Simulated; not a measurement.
VO2 at a changed volume — coordination and 17O quadrupole coupling

Cell: a structure deposited in the COD, relaxed with PBE at fixed cell and then changed (volume scaled by 1.02, ions relaxed).

```cif
data_VO2
_symmetry_space_group_name_H-M 'Pnma'
_symmetry_Int_Tables_number 62
_cell_length_a 9.4522
_cell_length_b 2.9494
_cell_length_c 4.9224
_cell_angle_alpha 90.000
_cell_angle_beta 90.000
_cell_angle_gamma 90.000
loop_
_atom_site_label
_atom_site_type_symbol
_atom_site_symmetry_multiplicity
_atom_site_Wyckoff_symbol
_atom_site_fract_x
_atom_site_fract_y
_atom_site_fract_z
V V 4 c 0.1401 0.2500 0.0715
O5 O 4 c 0.7709 0.2500 0.1515
O9 O 4 c 0.9657 0.2500 0.8044
```

One atom of each set is listed.

The numbers come from a DFT calculation (PBE, plane waves and PAW, scalar-relativistic, collinear spin, 420 eV cutoff, Γ-centred 4×12×8 k-points, Fermi–Dirac smearing 0.05 eV). Start moments as typed (μB): 1 on each V, none on the rest.

Q(17O) = -25.58 mb.

Question: Rank these O sites by |C_Q|, smallest first.
A. O9: 3 V at 1.88–2.11 Å
B. O5: 3 V at 1.84–2.02 Å

Answer: A (0.891 MHz, η = 0.68), B (1.40 MHz, η = 0.13).

At O5 V_zz stands upright on the plane through its three neighbours (within 7°).

With no gap above 0.1 eV, as in a metal, the gradients converge slowly in k; expect changes of a tenth or more on a denser mesh. Semilocal functionals can leave a metal where correlation in the d or f shell opens a gap in the real compound, and that would change the values at and beside V. All moments are parallel here, as the start or the cell imposes; many such compounds order antiparallel, where fields and spin densities carried over to other atoms largely cancel. The magnetic order is the one that the run reached from its start moments, not necessarily the measured one.

Time and hardware: the run behind this (12 atoms in its input) took 2.5 min of wall time on 4 threads of Arm Neoverse V1, with a peak memory of 1.8 GiB. Launch command: `dft run input.yaml --threads 4 --pin off --max-ram 8192MiB --backend cpu --events-out ev --progress --plain --runs-dir out`. The host was shared, so the time is rough. The program was a development build.
